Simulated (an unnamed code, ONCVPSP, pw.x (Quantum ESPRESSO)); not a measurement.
**pw.x on bcc P: one setting changed**

Potential: optimised norm-conserving Vanderbilt (ONCV), ONCVPSP 4.0.1.1 (patched build), PBEsol; core [Ne], reference 3s2 3p3; waves: 3s: rc 1.65 bohr, ncon 5, nbas 8, qcut 4.4 1/bohr, 1 projector; 3p: rc 1.80 bohr, ncon 4, nbas 7, qcut 4.5 1/bohr, 1 projector; d scattering state at 0.19 Ha: rc 1.85 bohr, ncon 4, nbas 7, qcut 5.9 1/bohr, 2 projectors, debl 1.5 Ha; local part: polynomial inside 1.65 bohr (lpopt 5, dvloc0 0 Ha); core correction: Teter function, fcfact 4, rcfact 1.4.

The reference run (k-mesh 15³, cutoffs 90/360 Ry, Fermi–Dirac 0.01 Ry, mixing_beta 0.4, conv_thr 1e-9, no spin) gives -1.73 GPa at 13.798 Å³/atom, where all-electron LAPW gives -1.04 GPa. This run, with its own iteration cap, changes occupations to fixed, a wrong or extreme entry chosen on purpose.

```
&control
  calculation='scf', prefix='x', pseudo_dir='./', outdir='./tmp', tstress=.true., disk_io='none'
/
&system
  ibrav=0, nat=1, ntyp=1, ecutwfc=90, ecutrho=360, nbnd=9,
  occupations='fixed'
/
&electrons
  conv_thr=1e-09, mixing_beta=0.4, electron_maxstep=70
/
ATOMIC_SPECIES
P 1.0 P.UPF
CELL_PARAMETERS angstrom
  -1.51095681 1.51095681 1.51095681
  1.51095681 -1.51095681 1.51095681
  1.51095681 1.51095681 -1.51095681
ATOMIC_POSITIONS crystal
P 0.0000 0.0000 0.0000
K_POINTS automatic
15 15 15 0 0 0
```

```bash
pw.x < P.scf.in > P.scf.out
```

Task: How does the run end?

Result: It stops with "electrons: charge is wrong: smearing is needed".

```
Message from routine setup:
     the system is metallic, specify occupations
     Message from routine setup:
     using ibrav=0 with symmetry is DISCOURAGED, use correct ibrav instead
     lattice parameter (alat)  =       4.9455  a.u.
     unit-cell volume          =      93.1135 (a.u.)^3
     number of electrons       =         5.00
     number of Kohn-Sham states=            9
     kinetic-energy cutoff     =      90.0000  Ry
     charge density cutoff     =     360.0000  Ry
     scf convergence threshold =      1.0E-09
     Exchange-correlation= PBESOL
     number of k points=   120
     iteration #  1     ecut=    90.00 Ry     beta= 0.40
     Error in routine electrons (1):
     charge is wrong: smearing is needed
```

The run took about 9 s on one core of a shared host (Intel(R) Xeon(R) Platinum 8175M CPU @ 2.50GHz, 96 threads, 755 GiB, load 38).

Quantum ESPRESSO was version 7.5.
